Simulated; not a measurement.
# CuCl: the cost of one run

Computed with an electronic-structure code (DFT PBEsol, scalar-relativistic, plane waves, PAW, unless a step's input says otherwise).

## Step 1: Starting point

Symmetry: P6_3mc, No. 186, hexagonal system. Conventional cell: a = 3.716 Å, b = 3.716 Å, c = 6.184 Å, α = 90.00°, β = 90.00°, γ = 120.00°. Cu (site symmetry 3m) is surrounded by 4 Cl at 2.27 to 2.30 Å. Cl (site symmetry 3m) has 4 Cu at 2.27 to 2.30 Å as nearest neighbours.

Structure file:

```
CELL_PARAMETERS angstrom
3.71631 0.00000 0.00000
-1.85816 3.21842 0.00000
0.00000 0.00000 6.18412
ATOMIC_POSITIONS crystal
Cu 0.00000 0.00000 0.00372
Cl 0.00000 0.00000 0.37128
Cu 0.33333 0.66667 0.50372
Cl 0.33333 0.66667 0.87128
```

This is a trial structure built by rule; it need not be a known or stable form of this composition.

It is the result of an earlier relaxation at this level (volume 18.49 Å³/atom; gap on the mesh: 0.60 eV).

## Step 2: Building the stacking ABCACB (hkkhkk)

Close-packed layers are stacked in the order given (tetrahedral net, a letter for each double layer) and fully relaxed; h and k in a name mark layers with hexagonal and cubic surroundings. Energies count from the base stacking, -3825.1572 eV an atom.

The cell holds 6 Cu, 6 Cl: a = 3.716 Å, b = 3.716 Å, c = 18.552 Å, α = 90.00°, β = 90.00°, γ = 120.00°.

## Step 3: Relaxation

Contents of input.yaml:

```yaml
crystal:
  lattice:
    - [3.7163118342, 0.0, 0.0]
    - [-1.8581559171, 3.2184204568, 0.0]
    - [0.0, 0.0, 18.5523634008]
  atoms:
    - { symbol: Cu, position: [0.0, 0.0, 0.0] }
    - { symbol: Cl, position: [0.0, 0.0, 0.125] }
    - { symbol: Cu, position: [0.3333333333, 0.6666666667, 0.1666666667] }
    - { symbol: Cl, position: [0.3333333333, 0.6666666667, 0.2916666667] }
    - { symbol: Cu, position: [0.6666666667, 0.3333333333, 0.3333333333] }
    - { symbol: Cl, position: [0.6666666667, 0.3333333333, 0.4583333333] }
    - { symbol: Cu, position: [0.0, 0.0, 0.5] }
    - { symbol: Cl, position: [0.0, 0.0, 0.625] }
    - { symbol: Cu, position: [0.6666666667, 0.3333333333, 0.6666666667] }
    - { symbol: Cl, position: [0.6666666667, 0.3333333333, 0.7916666667] }
    - { symbol: Cu, position: [0.3333333333, 0.6666666667, 0.8333333333] }
    - { symbol: Cl, position: [0.3333333333, 0.6666666667, 0.9583333333] }
basis:
  ecutwfc: 420
kpoints:
  mp_grid: { grid: [12, 12, 2] }
hamiltonian:
  xc: pbesol
scf:
  occupations: { method: gaussian, width: 0.02 }
output:
  forces: true
  stress: true
  eigenvalues: true
  populations: true
  write_density: true
  write_potential: true
  elf: true
  volumetric_format: npy
relax:
  adjacent_minimum: "off"
  f_tol: 0.01
  max_steps: 45
  cell: { stress_tol: 0.05 }
```

Started as:

```sh
$ dft run input.yaml --threads 2 --pin off --max-ram 4096MiB --backend cpu --events-out ev --progress --plain --runs-dir out
```

**Question.** How long does this run take on 2 threads of AMD EPYC 7R43 (Zen 3), shared host, and how much memory does it need?

About 4.3 min, with a peak of 0.97 GiB.
